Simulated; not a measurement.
The system is YCu.

```xyz
2
Lattice="0.0000 2.8780 2.8780 2.8780 0.0000 2.8780 2.8780 2.8780 0.0000" Properties=species:S:1:pos:R:3 pbc="T T T"
Y     2.8780    2.8780    2.8780
Cu    0.0000    0.0000    0.0000
```

The cell was built by a generator and needn't be a form met in nature.

Program: an electronic-structure code. Alike in all runs: task band structure; potentials or basis built-in PAW; no spin polarisation; cell as given; cutoff (eV) 420; smearing fermi-dirac 0.05 eV.

**Question.** Order these runs on this cell by their pressure, lowest first.
A. level PBE; k mesh 6 × 6 × 6
B. level PBEsol; k mesh 8 × 8 × 8
C. level RPBE; k mesh 8 × 8 × 8
D. level LDA; k mesh 8 × 8 × 8

**Answer.** D (-5.2 GPa), B (-2.9 GPa), A (-0.1 GPa), C (2.1 GPa).

Caveats: the PAW data sets come from PBE, with cores solved anew for the run's functional, which leaves a small shift of forces and pressure (some runs).

Wall times with 2 atoms in the input: PBEsol band structure, 1.8 s; RPBE band structure, 1.9 s; PBE band structure, 2.1 s; LDA band structure, 2.5 s. They ran on 2 threads of Arm Neoverse V2. This isn't a like-for-like benchmark. The hosts were shared, and the program was a development build.
